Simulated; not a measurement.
**Mn, diamond: geometry optimisation**

Theory: DFT, revPBE, plane waves (420 eV) with PAW, scalar-relativistic. The PAW files were generated under PBE, with cores re-solved for the functional.

k-point mesh 11×11×11, Fermi-Dirac smearing 0.1 eV, no spin polarisation. Cell and atoms relax.

Starting structure:

```yaml
crystal:
  lattice:
    - [0.0, 2.5125686141, 2.5125686141]
    - [2.5125686141, 0.0, 2.5125686141]
    - [2.5125686141, 2.5125686141, 0.0]
  atoms:
    - { symbol: Mn, position: [0.125, 0.125, 0.125] }
    - { symbol: Mn, position: [0.875, 0.875, 0.875] }
hamiltonian:
  xc: revpbe
  pseudopotentials:
    kind: paw
    paw:
      Mn: "pseudopotentials/Mn.paw"
basis:
  ecutwfc: 420
  fft_grid_basis: typed
kpoints:
  mp_grid: { grid: [11, 11, 11], shift: [0, 0, 0] }
magnetization:
  spin_polarized: false
scf:
  occupations: { method: fermi_dirac, width: 0.1 }
relax:
  max_steps: 60
  f_tol: 0.01
  cell: {}
```

Problem. What cell does the relaxation end in?

Solution. Fd-3m with a = 4.982 Å; 15.46 Å³ per atom against 15.86 at the start (-2.6 %).

Problem. How much energy does the relaxation gain?

Solution. 4.3 meV per atom.

Path of the relaxation (the plane waves are chosen anew near the end, which can shift the energy a little):

| step | E − E(final) (meV/atom) | V (Å³/atom) | P (GPa) | max force (eV/Å) |
| --- | --- | --- | --- | --- |
| 0 | 4.35 | 15.862 | -3.37 | 0.000 |
| 1 | 0.60 | 15.612 | -1.34 | 0.000 |
| 2 | -0.09 | 15.450 | 0.06 | 0.000 |
| 3 | -0.09 | 15.457 | 0.00 | 0.000 |
| 4 | 0.00 | 15.457 | 0.00 | 0.000 |

Spin polarisation is off here; a magnetic state may lie lower.

The revPBE relaxation behind this (2 atoms in its input) took 7.3 s of wall time on 2 threads of Intel Xeon Platinum 8259CL (Skylake/Cascade Lake). Command: `dft run input.yaml --threads 2 --pin off --max-ram 5120MiB --backend cpu --events-out ev --progress --plain --runs-dir out`. The host was shared, so the time is rough. The program was a development build.
